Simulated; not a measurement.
## FeN: reading a single point

```xyz
2
Lattice="0.0000 2.1597 2.1597 2.1597 0.0000 2.1597 2.1597 2.1597 0.0000" Properties=species:S:1:pos:R:3 pbc="T T T"
Fe    0.0000    0.0000    0.0000
N     2.1597    2.1597    2.1597
```

The numbers come from plane-wave PAW DFT: PBE, collinear spin, 420 eV, 9×9×9 Γ-centred k points, gaussian occupations (width 0.034 eV). Nothing was relaxed.

Magnetic state (reached from a saved solution, and it need not be the lowest): Fe1 up.

Is the cell too large or too small?

The pressure is -22.0 GPa (compression positive), so with the atoms held at these fractions the cell would first shrink.

How large are the moments?

Fe1 +3.17 μB of spin moment in Bader basins; net size 3.38 μB a cell.

What happens at the Fermi level?

It is a metal, with about 2.1 states/eV a cell as the mean within 0.25 eV of the Fermi level, mostly Fe d (76 %) and N p (20 %).

Give the Bader charges.

Bader charges in e: Fe +1.33, N -1.33. In the mean Fe gives up most and N takes most.

Describe some of the short contacts.

Fe–N at 2.16 Å: least valence density 0.47 e/Å³ and ELF 0.23 there. These are pseudo-fields; inside the PAW spheres they differ from the all-electron ones.

Origin: a known structure type with other elements, at an estimated volume, so it need not be a known compound. Caveats: semilocal functionals often miss the gap of such magnets; atoms or cell far from equilibrium.

The run behind this (2 atoms in its input) took 11 s of wall time on one thread (processor not recorded). The program was a development build.
